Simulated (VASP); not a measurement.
A run of VASP 6.6.1:

INCAR

```
PREC = Accurate ; ENCUT = 520
EDIFF = 1E-6 ; ISMEAR = 0
SIGMA = 0.05 ; LREAL = Auto
LASPH = True ; NELM = 150
ALGO = Fast ; ISIF = 2
LWAVE = False ; LCHARG = False
ISPIN = 2 ; MAGMOM = 0 0 0 0 0 0 0 0 0 0 0 0 0 0 0 0 0 0 0 0 0 0 0 0 0 0 0 0 0 0 0 0 1
LORBIT = 11 ; GGA = PE
NBANDS = 92
```

KPOINTS

```
Automatic mesh
0
Gamma
  1 1 1
```

Contents of POSCAR:

```
B16N17
1.0
   10.0400000000      0.0000000000      0.0000000000
   -5.0200000000      8.6948950000      0.0000000000
    0.0000000000      0.0000000000     11.0000000000
B N
16 17
Direct
    0.0010124795     -0.0009072608      0.0888999595
    0.0003677933      0.2485370093      0.0852128590
    0.0009261152      0.4988127493      0.0888680813
    0.0010026479      0.7507220355      0.0945351049
    0.2503878995     -0.0011476621      0.0812508325
    0.2491975857      0.2480683453      0.0814246830
    0.2500857935      0.4988119546      0.0888647470
    0.2506999133      0.7492024815      0.0853043887
    0.5006662168     -0.0011443827      0.0812462876
    0.5001319083      0.2480647268      0.0822277080
    0.4941880005      0.4946267590      0.0983932041
    0.5019174481      0.7507247099      0.0945225909
    0.7502798093     -0.0009083594      0.0888955545
    0.7510707738      0.2480678075      0.0814219821
    0.7526374644      0.4946220196      0.0984079600
    0.7546860858      0.7571764033      0.1311572111
    0.1675175719      0.0824809469      0.0803288330
    0.1672208806      0.3324204485      0.0846654160
    0.1672363950      0.5822728891      0.0877343776
    0.1674103059      0.8322894102      0.0844279162
    0.4172763485      0.0823545762      0.0800676100
    0.4162823266      0.3313820580      0.0833013629
    0.4170417308      0.5819241791      0.0963905867
    0.4170763925      0.8322923336      0.0844227662
    0.6671630001      0.0824802113      0.0803212959
    0.6672971705      0.3313788239      0.0833038347
    0.6636109081      0.5750235484      0.1178974325
    0.6663615404      0.8348229710      0.0998931849
    0.9174991643      0.0827985006      0.0884295271
    0.9174004582      0.3324216428      0.0846636568
    0.9170801019      0.5819230375      0.0964068018
    0.9206601071      0.8348247187      0.0999006759
    0.7031871630      0.6541532675      0.2417572674
```

Potentials or basis: VASP PAW PBE potentials, release 64 (B, N).

Command:

```bash
$ cat potpaw_PBE.64/B/POTCAR potpaw_PBE.64/N/POTCAR > POTCAR
$ mpirun -np 1 vasp_gam > vasp.out
```

Hardware: 1 thread of Intel(R) Xeon(R) Platinum 8259CL CPU @ 2.50GHz (Skylake/Cascade Lake), on a shared host.

Q: Estimate the wall time of this run.

A: Wall time 13 min on 1 thread of Intel(R) Xeon(R) Platinum 8259CL CPU @ 2.50GHz (Skylake/Cascade Lake), with other jobs on the host, peak memory 1.4 GiB. Counts: scf iterations 26, k points 1.
